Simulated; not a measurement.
# Pd₂PbSe₂: reading a single point

```
Pb Se Pd
1.0
     3.96673    0.00000    0.00000
     1.99422   -7.24138    0.00000
     0.00000    0.00000   19.72854
Pb Se Pd
1 2 2
Cartesian
  3.9927 -0.8784 11.2285
  2.1019 -2.6309 9.0305
  4.0617 -5.8360 9.9028
  4.1851 -3.7805 8.5000
  2.0795 -4.2671 10.3922
```

Single point with PBE, dipole correction along c, collinear spin. Cutoff 420 eV, PAW datasets, 5×3×1 (shifted by 0, 0.5, 0 steps) k mesh, gaussian filling (width 0.1718 eV).

The state carries no moments; the state need not be the lowest.

Task: Where is the largest force?

Result: The largest is on Se2: 5.49 eV/Å, components (1.22, 4.95, -2.03). It makes 159° with the line to a nearest neighbour, Pd5 at 2.13 Å, pointing away from it.

Task: What is the formation energy?

Result: 0.34 eV an atom against the elements' usual phases (free molecules for gases, crystals otherwise, with no correction for O₂ or N₂), so at this geometry it isn't bound against them. Relaxing would lower it.

Task: Which element gives electrons and which takes them?

Result: Bader charges in e: Pd -0.03 to +0.07, Pb +0.55, Se -0.44 to -0.14. In the mean Pb gives up most and Se takes most.

Task: Is there a gap?

Result: It is a metal, with about 4.5 states/eV a cell as the mean within 0.25 eV of the Fermi level, mostly Se p (37 %), Pd d (35 %) and Pb p (23 %).

Task: Describe some of the short contacts.

Result: Se–Pd at 2.13 Å: least valence density 0.99 e/Å³ and ELF 0.55 there. Pb–Se at 3.27 Å: least valence density 0.15 e/Å³ and ELF 0.25 there. These are pseudo-fields; inside the PAW spheres they differ from the all-electron ones.

Origin: a slab in vacuum, so it need not be a known compound. Caveats: the exchange-correlation potential is rough where the density is thin; the k mesh is coarse if the cell is a metal; atoms or cell far from equilibrium; wide smearing; stress is the mean over slab and vacuum.

Cost: the run behind this (5 atoms in its input) took 26 s of wall time on 4 threads (processor not recorded). The program was a development build.
